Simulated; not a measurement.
All numbers below come from DFT PBE, scalar-relativistic, plane waves, PAW. Settings: cutoff 420 eV, Γ-centred meshes spaced at most about 0.3 Å⁻¹ (2π included), Gaussian smearing. No spin polarisation.

All energies are static (0 K, no zero-point motion).

Two relaxed structures of Mg3ZnS4:

A. Space group I4/mmm (No. 139), tetragonal, a = 5.206 Å, c = 10.385 Å. Around Mg on a site of symmetry -4m2 lie 6 S at 2.60 Å; Mg on a site of symmetry 4/mmm has 6 S at 2.60–2.64 Å; Zn is surrounded by 6 S at 2.55–2.60 Å; S on a site of symmetry mmm is surrounded by 4 Mg at 2.60 Å and 2 Zn at 2.60 Å; around S on a site of symmetry 4mm lie 1 Zn at 2.55 Å and 5 Mg at 2.60–2.64 Å.

B. Space group P-43m (No. 215), cubic, a = 5.635 Å. Mg has 4 S at 2.46 Å; around Zn lie 4 S at 2.38 Å; S has 1 Zn at 2.38 Å and 3 Mg at 2.46 Å.

Question: Which is lower in energy, and by how much?

Answer: B is lower, by 67 meV/atom. A has Mg and Zn ordered on rock salt sites, space group I4/mmm (No. 139), 17.6 Å³/atom and a gap of 0.95 eV on its mesh; B has Mg and Zn ordered on zinc blende sites, space group P-43m (No. 215), 22.4 Å³/atom and a gap of 2.88 eV. Counting S atoms around Mg and Zn (those within 1.25 times the shortest such distance or 1.15 times the sum of covalent radii, 1.27 where that leaves under three), A has Mg 6, Zn 6 and B has Mg 4, Zn 4. The lower one is the more open, so pressure narrows the difference. Both come from invented guesses. Shaken at random and relaxed again, B came back. Checks on A: imaginary modes on a 2×2×2 q mesh (to 72i cm⁻¹). Checks on B: no imaginary mode at Γ (other wave vectors untested).

Kohn–Sham gaps at this level usually fall short of measured ones. Cells without such a test can be saddle points.
